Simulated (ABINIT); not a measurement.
# CrB (Fm-3m) in ABINIT: settings compared, part 2 of 2

ABINIT 10.8.3 (patched build). The steps go on from the part before.

### 3 Single point, LDA-PZ+U, collinear spin, ferromagnetic start (cell relaxed)

Input file run.abi:

```
# Pseudopotentials
pp_dirpath "./"
pseudos "Cr.LDA_PW-JTH.xml, B.LDA_PW-JTH.xml"

# Structure
acell 2.9053805375 2.9053805375 2.9053805375 Angstrom
rprim
     0.0000000000     0.7071067812     0.7071067812
     0.7071067812     0.0000000000     0.7071067812
     0.7071067812     0.7071067812     0.0000000000
ntypat 2
znucl 24 5
natom 2
typat 1 2
xcart
     3.8822803357     3.8822803357     3.8822803357
     0.0000000000     0.0000000000     0.0000000000
chkprim 0
chksymtnons 0
tolsym 1.0e-6

# Plane-wave basis
ecut 23.0
pawecutdg 45.0

# k points
kptopt 1
ngkpt 8 8 8
nshiftk 1
shiftk 0.0 0.0 0.0

# Exchange and correlation
ixc -1009

# Bands and occupations
nband 14
occopt 3
tsmear 0.05 eV

# Spin
nsppol 2
spinat
     0.0000000000     0.0000000000     3.0000000000
     0.0000000000     0.0000000000     0.0000000000

# DFT+U
usepawu 1
lpawu 2 -1
upawu 2.0 0.0 eV
jpawu 0.0 0.0 eV

# SCF cycle
nstep 100
tolvrs 1.0e-9

# Output
iomode 3
prtwf 0
prtden 0
prteig 0
prtebands 0
enunit 1
```

Potentials or basis: JTH PAW LDA v2.0.

Command:

```sh
$ abinit run.abi > log 2>&1
```

run.abo:

```text
.Version 10.8.3 of ABINIT
 Symmetries : space group Fm -3 m (#225); Bravais cF (face-center cubic)
================================================================================
 Values of the parameters that define the memory need of the present run
     intxc =       0    ionmov =       0      iscf =      17    lmnmax =      18
     lnmax =       6     mgfft =      24  mpssoang =       3    mqgrid =    3001
     natom =       2  nloc_mem =       2    nspden =       2   nspinor =       1
    nsppol =       2      nsym =      48    n1xccc =       1    ntypat =       2
    occopt =       3   xclevel =       1
       mpw =         628          nfft =       13824          nkpt =          29
 PAW method is used; the additional fine FFT grid is defined by:
   mgfftf=        36    nfftf =     46656
================================================================================
================================================================================

--------------------------------------------------------------------------------
------------- Echo of variables that govern the present computation ------------
--------------------------------------------------------------------------------
 -outvars: echo values of preprocessed input variables --------
            acell      5.4903735074E+00  5.4903735074E+00  5.4903735074E+00 Bohr
              amu      5.19961000E+01  1.08110000E+01
          chkprim           0
      chksymtnons           0
             ecut      2.30000000E+01 Hartree
           enunit           1
              ixc       -1009
         kptrlatt        8    0    0      0    8    0      0    0    8
          kptrlen      4.39229881E+01
            lpawu           2      -1
            natom           2
            nband          14
            ngfft          24      24      24
          ngfftdg          36      36      36
             nkpt          29
           nspden           2
           nsppol           2
            nstep         100
             nsym          48
           ntypat           2
           occopt           3
        pawecutdg      4.50000000E+01 Hartree
           prtden           0
        prtebands           0
           prteig           0
            prtwf           0
            rprim      0.0000000000E+00  7.0710678120E-01  7.0710678120E-01
                       7.0710678120E-01  0.0000000000E+00  7.0710678120E-01
                       7.0710678120E-01  7.0710678120E-01  0.0000000000E+00
          spgroup         225
           spinat      0.0000000000E+00  0.0000000000E+00  3.0000000000E+00
                       0.0000000000E+00  0.0000000000E+00  0.0000000000E+00
           tolsym      1.00000000E-06
           tolvrs      1.00000000E-09
           tsmear      1.83746611E-03 Hartree
            typat      1  2
            upawu      7.34986444E-02  0.00000000E+00 Hartree
          usepawu           1
           useylm           1
           xangst      2.0544142786E+00  2.0544142786E+00  2.0544142786E+00
                      -1.4372013217E-09 -1.4372013217E-09 -1.4372013217E-09
            xcart      3.8822803357E+00  3.8822803357E+00  3.8822803357E+00
                      -2.7159168857E-09 -2.7159168857E-09 -2.7159168857E-09
             xred      4.9999999965E-01  4.9999999965E-01  4.9999999965E-01
                      -3.4978371588E-10 -3.4978371588E-10 -3.4978371588E-10
            znucl       24.00000    5.00000

================================================================================

 chkinp: Checking input parameters for consistency.

================================================================================
[... 142 lines left out ...]

 == Occupation matrix for correlated orbitals:

 Occupation matrix for spin  1
     0.31880    0.00000    0.00000    0.00000    0.00000
     0.00000    0.31880    0.00000    0.00000    0.00000
     0.00000    0.00000    0.48514    0.00000    0.00000
     0.00000    0.00000    0.00000    0.31880    0.00000
     0.00000    0.00000    0.00000    0.00000    0.48514

 Occupation matrix for spin  2
     0.31883    0.00000    0.00000    0.00000    0.00000
     0.00000    0.31883    0.00000    0.00000    0.00000
     0.00000    0.00000    0.48514    0.00000    0.00000
     0.00000    0.00000    0.00000    0.31883    0.00000
     0.00000    0.00000    0.00000    0.00000    0.48514

================================================================================

 ----iterations are completed or convergence reached----

 Mean square residual over all n,k,spin=   18.082E-08; max=  62.743E-06
 reduced coordinates (array xred) for    2 atoms
       0.499999999650      0.499999999650      0.499999999650
      -0.000000000350     -0.000000000350     -0.000000000350
 rms dE/dt=  0.0000E+00; max dE/dt=  0.0000E+00; dE/dt below (all hartree)
    1       0.000000000000      0.000000000000      0.000000000000
    2       0.000000000000      0.000000000000      0.000000000000

 cartesian coordinates (angstrom) at end:
    1      2.05441427859555     2.05441427859555     2.05441427859555
    2     -0.00000000143720    -0.00000000143720    -0.00000000143720

 cartesian forces (hartree/bohr) at end:
    1     -0.00000000000000    -0.00000000000000    -0.00000000000000
    2     -0.00000000000000    -0.00000000000000    -0.00000000000000
 frms,max,avg= 0.0000000E+00 0.0000000E+00   0.000E+00  0.000E+00  0.000E+00 h/b

 cartesian forces (eV/Angstrom) at end:
    1     -0.00000000000000    -0.00000000000000    -0.00000000000000
    2     -0.00000000000000    -0.00000000000000    -0.00000000000000
 frms,max,avg= 0.0000000E+00 0.0000000E+00   0.000E+00  0.000E+00  0.000E+00 e/A
 length scales=  5.490373507418  5.490373507418  5.490373507418 bohr
              =  2.905380537500  2.905380537500  2.905380537500 angstroms
 Fermi (or HOMO) energy (eV) =  10.55939   Average Vxc (eV)= -13.25804
 Eigenvalues (   eV  ) for nkpt=  29  k points, SPIN UP:
 kpt#   1, nband= 14, wtk=  0.00195, kpt=  0.0000  0.0000  0.0000 (reduced coord)
 -61.05299  -32.61393  -32.61393  -32.61393   -1.59558    9.21986    9.21986    9.21986
   9.83105    9.83105   14.74778   14.74778   14.74778   25.41244
 prteigrs : prtvol=0 or 1, do not print more k-points.

 Eigenvalues (   eV  ) for nkpt=  29  k points, SPIN DOWN:
 kpt#   1, nband= 14, wtk=  0.00195, kpt=  0.0000  0.0000  0.0000 (reduced coord)
 -61.05308  -32.61402  -32.61402  -32.61402   -1.59559    9.21973    9.21973    9.21973
   9.83099    9.83099   14.74777   14.74777   14.74777   25.41244
 prteigrs : prtvol=0 or 1, do not print more k-points.

--- !EnergyTerms
iteration_state     : {dtset: 1, }
comment             : Components of total free energy in Hartree
kinetic             :  1.74059149350102E+01
hartree             :  1.86938817911470E+01
xc                  : -5.95848038437370E+00
Ewald energy        : -6.64193590886697E+01
psp_core            :  4.45273627593107E+00
local_psp           : -5.29464170913764E+01
PAW spherical_terms : -5.54625820390938E+00
internal            : -9.03179817662408E+01
'-kT*entropy'       : -4.17282200877778E-04
total_energy        : -9.03183990484417E+01
total_energy_eV     : -2.45768884162579E+03
...

--- !EnergyTermsDC
iteration_state     : {dtset: 1, }
comment             : '"Double-counting" decomposition of free energy'
band_energy         : -9.63102439674440E+00
Ewald energy        : -6.64193590886697E+01
psp_core            :  4.45273627593107E+00
xc_dc               : -1.69233650644460E+01
PAW spherical_terms : -1.79697647610905E+00
internal            : -9.03179887500380E+01
'-kT*entropy'       : -4.17282200877778E-04
total_energy_dc     : -9.03184060322389E+01
total_energy_dc_eV  : -2.45768903166459E+03
...

--- !EnergyTermsWithPAWCore
iteration_state     : {dtset: 1, }
comment             : 'Components of total free energy, including PAW core contributions'
Total energy        : -1.07340946356175E+03
Total energy DC     : -1.07340947054555E+03
Total energy (eV)   : -2.92089595130702E+04
Total energy DC (eV): -2.92089597031090E+04
...

 Cartesian components of stress tensor (hartree/bohr^3)
  sigma(1 1)=  1.26986094E-05  sigma(3 2)=  0.00000000E+00
  sigma(2 2)=  1.26986094E-05  sigma(3 1)=  0.00000000E+00
  sigma(3 3)=  1.26986094E-05  sigma(2 1)=  0.00000000E+00

-Cartesian components of stress tensor (GPa)         [Pressure= -3.7361E-01 GPa]
- sigma(1 1)=  3.73605987E-01  sigma(3 2)=  0.00000000E+00
- sigma(2 2)=  3.73605987E-01  sigma(3 1)=  0.00000000E+00
- sigma(3 3)=  3.73605987E-01  sigma(2 1)=  0.00000000E+00

== END DATASET(S) ==============================================================
================================================================================

 -outvars: echo values of variables after computation  --------
            acell      5.4903735074E+00  5.4903735074E+00  5.4903735074E+00 Bohr
           etotal     -9.0318406032E+01
            fcart     -0.0000000000E+00 -0.0000000000E+00 -0.0000000000E+00
                      -0.0000000000E+00 -0.0000000000E+00 -0.0000000000E+00
            rprim      0.0000000000E+00  7.0710678120E-01  7.0710678120E-01
                       7.0710678120E-01  0.0000000000E+00  7.0710678120E-01
                       7.0710678120E-01  7.0710678120E-01  0.0000000000E+00
           strten      1.2698609408E-05  1.2698609408E-05  1.2698609408E-05
                       0.0000000000E+00  0.0000000000E+00  0.0000000000E+00
           xangst      2.0544142786E+00  2.0544142786E+00  2.0544142786E+00
                      -1.4372013217E-09 -1.4372013217E-09 -1.4372013217E-09
             xred      4.9999999965E-01  4.9999999965E-01  4.9999999965E-01
                      -3.4978371588E-10 -3.4978371588E-10 -3.4978371588E-10
 Calculation completed.
```

What came out:

* Free energy: -2457.6890 eV
* Pressure: -0.4 GPa
* Band gap on the k mesh: none (metal or under the smearing width)
* Net moment: 0.00 μB per cell
* Valence electrons inside the program's atomic spheres: Cr 12.35; B 1.92

Eigenvalues of the final occupation matrices:
```
  site  spin  trace               eigenvalues
atom 1     1   1.93  0.32 0.32 0.32 0.49 0.49
atom 1     2   1.93  0.32 0.32 0.32 0.49 0.49
```

Caveat: the starting moments collapsed, and a magnetic state may lie lower; the U is typed as a test and isn't derived for this compound. The state reached can hang on the start; a lower one may exist.

### 4 Relaxation of cell and atoms, LDA+U, collinear spin, ferromagnetic start

Input file run.abi:

```
# Pseudopotentials
pp_dirpath "./"
pseudos "Cr.LDA_PW-JTH.xml, B.LDA_PW-JTH.xml"

# Structure
acell 3*1.0 Angstrom
rprim
     0.0000000000     2.0796800000     2.0796800000
     2.0796800000     0.0000000000     2.0796800000
     2.0796800000     2.0796800000     0.0000000000
ntypat 2
znucl 24 5
natom 2
typat 1 2
chkprim 0
chksymtnons 0
tolsym 1.0e-6
xred
            1/2            1/2            1/2
            0.0            0.0            0.0

# Plane-wave basis
ecut 23.0
pawecutdg 45.0
pawovlp -1
ecutsm 0.5

# k points
kptopt 1
ngkpt 8 8 8
nshiftk 1
shiftk 0.0 0.0 0.0

# Exchange and correlation
ixc 7

# Bands and occupations
nband 14
occopt 3
tsmear 0.05 eV

# Spin
nsppol 2
spinat
     0.0000000000     0.0000000000     3.0000000000
     0.0000000000     0.0000000000     0.0000000000

# DFT+U
usepawu 1
lpawu 2 -1
upawu 7.0 0.0 eV
jpawu 0.9 0.0 eV

# SCF cycle
nstep 80
tolvrs 1.0e-10

# Output
iomode 3
prteig 0
prtebands 0
prtwf 0
prtden 0

# Relaxation
ionmov 2
optcell 2
ntime 50
tolmxf 2.0e-5
dilatmx 1.08
```

Potentials or basis: JTH PAW LDA v2.0.

Command:

```sh
$ abinit run.abi > log 2>&1
```

run.abo:

```text
.Version 10.8.3 of ABINIT
 Symmetries : space group Fm -3 m (#225); Bravais cF (face-center cubic)
================================================================================
 Values of the parameters that define the memory need of the present run
     intxc =       0    ionmov =       2      iscf =      17    lmnmax =      18
     lnmax =       6     mgfft =      27  mpssoang =       3    mqgrid =    3001
     natom =       2  nloc_mem =       2    nspden =       2   nspinor =       1
    nsppol =       2      nsym =      48    n1xccc =       1    ntypat =       2
    occopt =       3   xclevel =       1
       mpw =         817          nfft =       19683          nkpt =          29
 PAW method is used; the additional fine FFT grid is defined by:
   mgfftf=        40    nfftf =     64000
================================================================================
================================================================================

--------------------------------------------------------------------------------
[... 2174 lines left out ...]
- sigma(2 2)=  7.81133359E-04  sigma(3 1)=  0.00000000E+00
- sigma(3 3)=  7.81133359E-04  sigma(2 1)=  0.00000000E+00

== END DATASET(S) ==============================================================
================================================================================

 -outvars: echo values of variables after computation  --------
            acell      5.8201145820E+00  5.8201145820E+00  5.8201145820E+00 Bohr
           etotal     -9.0163681059E+01
            fcart     -0.0000000000E+00 -0.0000000000E+00 -0.0000000000E+00
                      -0.0000000000E+00 -0.0000000000E+00 -0.0000000000E+00
            rprim      0.0000000000E+00  7.0710678119E-01  7.0710678119E-01
                       7.0710678119E-01  0.0000000000E+00  7.0710678119E-01
                       7.0710678119E-01  7.0710678119E-01  0.0000000000E+00
           strten      2.6550183226E-08  2.6550183222E-08  2.6550183219E-08
                       0.0000000000E+00  0.0000000000E+00  0.0000000000E+00
           xangst      2.1777983761E+00  2.1777983761E+00  2.1777983761E+00
                       0.0000000000E+00  0.0000000000E+00  0.0000000000E+00
             xred      5.0000000000E-01  5.0000000000E-01  5.0000000000E-01
                       0.0000000000E+00  0.0000000000E+00  0.0000000000E+00
 Calculation completed.
```

Results:

| Item | Value |
| --- | --- |
| Free energy | -2453.4788 eV |
| Relaxed volume | 10.33 Å³/atom |
| Relaxed cell | a = 3.080 Å, b = 3.080 Å, c = 3.080 Å, α = 60.00°, β = 60.00°, γ = 60.00° |
| Space group after relaxing (to 0.05 Å) | Fm-3m (No. 225) |
| Energy gained by relaxing | 27.5 meV/atom |
| Ionic steps | 14 |
| Pressure after relaxing | 0.0 GPa |
| Band gap on the k mesh | none (metal or under the smearing width) |
| Net moment | 2.53 μB per cell |
| Site moments | Cr +2.69; B -0.23 μB |

Step by step:
| step | energy change (eV) | largest force (eV/Å) | pressure (GPa) | volume (Å³) |
| --- | --- | --- | --- | --- |
| 1 | 0.0000 | 0.0000 | 11.45 | 17.99 |
| 2 | -0.0330 | 0.0000 | 5.43 | 18.63 |
| 3 | -0.0445 | 0.0000 | 1.38 | 19.26 |
| 4 | -0.0475 | 0.0000 | 2.24 | 19.48 |
| 5 | -0.0401 | 0.0000 | 2.76 | 18.91 |
| 6 | -0.0099 | 0.0000 | -7.03 | 22.63 |
| 7 | -0.0505 | 0.0000 | 1.16 | 19.78 |
| 8 | -0.0533 | 0.0000 | 1.20 | 20.13 |
| 9 | 1.2162 | 0.0000 | 110.80 | 13.92 |
| 10 | -0.0540 | 0.0000 | 0.91 | 20.24 |
| 11 | -0.0545 | 0.0000 | 0.67 | 20.33 |
| 12 | -0.0550 | 0.0000 | 0.14 | 20.57 |
| 13 | -0.0551 | 0.0000 | 0.03 | 20.64 |
| 14 | -0.0551 | 0.0000 | 0.00 | 20.66 |

Final structure:
```
Cr B
1.0
     0.00000    2.17780    2.17780
     2.17780    0.00000    2.17780
     2.17780    2.17780    0.00000
Cr B
1 1
Cartesian
  2.1778 2.1778 2.1778
  0.0000 0.0000 0.0000
```

Caveat: a cell with one magnetic atom can't hold antiferromagnetic order, which such compounds often take; the U is typed as a test and isn't derived for this compound; the atomic spheres overlap. The state reached can hang on the start; a lower one may exist.
